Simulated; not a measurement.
**Relaxation of IrO2**

Wanted: the geometry at rest of IrO2 (a borrowed structure type, volume estimated), relaxing cell and atoms at 5 GPa, and its electronic structure there.

All numbers below are computed with an electronic-structure code (DFT, LDA, with U_eff = 2.36 eV on Ir d, spin-orbit coupling, plane waves, PAW).

## (1) The structure

Symmetry: P4_2/mnm, No. 136, tetragonal system. Conventional cell: a = 4.678 Å, b = 4.678 Å, c = 3.075 Å, α = 90.00°, β = 90.00°, γ = 90.00°. Ir (site symmetry mmm) has 6 O at 2.01 Å as nearest neighbours. O (site symmetry m2m) has 3 Ir at 2.01 Å as nearest neighbours.

Its coordinates follow in the input file.

The first density is read from a saved solution for the starting cell.

## (2) The walk to rest

input.yaml reads:

```yaml
crystal:
  lattice:
    - [4.67772155, 0.0, 0.0]
    - [0.0, 4.67772155, 0.0]
    - [0.0, 0.0, 3.0749081]
  atoms:
    - { symbol: Ir, position: [0.0, 0.0, 0.0] }
    - { symbol: Ir, position: [0.5, 0.5, 0.5] }
    - { symbol: O, position: [0.304, 0.304, 0.0] }
    - { symbol: O, position: [0.696, 0.696, 0.0] }
    - { symbol: O, position: [0.804, 0.196, 0.5] }
    - { symbol: O, position: [0.196, 0.804, 0.5] }
kpoints:
  mp_grid: { grid: [4, 4, 6], shift: [0, 0, 0] }
magnetization:
  noncollinear: true
  spin_orbit: true
scf:
  occupations: { method: fermi_dirac }
  lower_state_search: "off"
hamiltonian:
  pseudopotentials: { kind: paw_fr }
  xc: lda
  hubbard:
    projectors: all-electron-ortho-atomic
    sites: [{ species: Ir, l: d, u_eff: 2.36 }]
    double_counting: amf
basis:
  ecutwfc: 420
  fft_grid_basis: typed
relax:
  max_steps: 80
  cell: { p_target: 5.0 }
  f_tol: 0.03
output:
  forces: true
  stress: true
  eigenvalues: true
  bader: true
  populations: true
  elf: true
  write_potential: true
  volumetric_format: npy
  dos:
    e_range: [-12, 8]
    de: 0.05
    projected: { site_lists: { Ir: [Ir], O: [O] } }
    method: { smearing: { sigma: 0.1, scheme: gaussian } }
checkpoint:
  read: saved_state
```

On the command line:

```console
$ dft run input.yaml --threads 2 --pin off --max-ram 2560MiB --backend cpu --events-out ev --progress --plain --runs-dir out
```

What does the calculation give? Wanted: moves; largest move; cell; volume; pressure at the end; character; Bader charges.

**Answer**, as computed:

| quantity | value |
| --- | --- |
| moves | 4 |
| largest move | 0.03 Å (O) |
| space group (0.01 Å), before / after | P4_2/mnm / P4_2/mnm |
| cell | a = 4.426 Å, b = 4.426 Å, c = 3.128 Å, α = 90.00°, β = 90.00°, γ = 90.00° |
| volume | 10.21 Å³/atom (-8.9 %) |
| pressure at the end | 5.03 GPa |
| character | metal |
| density of states, mean within 0.25 eV of the Fermi level | 2.6 per eV per cell |
| Bader charges | Ir +1.81, O -0.90 e |

What this shows: The volume shrank by 8.9 %, and the largest move of an atom is 0.03 Å apart from the change of the cell. With 16 symmetry operations imposed, the end may be a saddle point towards distortions that break them. Bands cross the Fermi level: a metal; within 0.25 eV of the Fermi level the density of states averages 2.6 per eV per cell, mostly Ir d (53 %) and O p (44 %). Ir loses most charge (+1.81 e on average) and O gains most (-0.90 e).

Limits of this run: started without moments under time reversal, so no moment could form; the k mesh is coarse for a cell without a gap; a Hubbard term without moments, so a magnetic state may lie lower.

The run behind this (6 atoms in its input) took 2.6 min (wall time) on 2 threads (processor not recorded). The program was a development build.
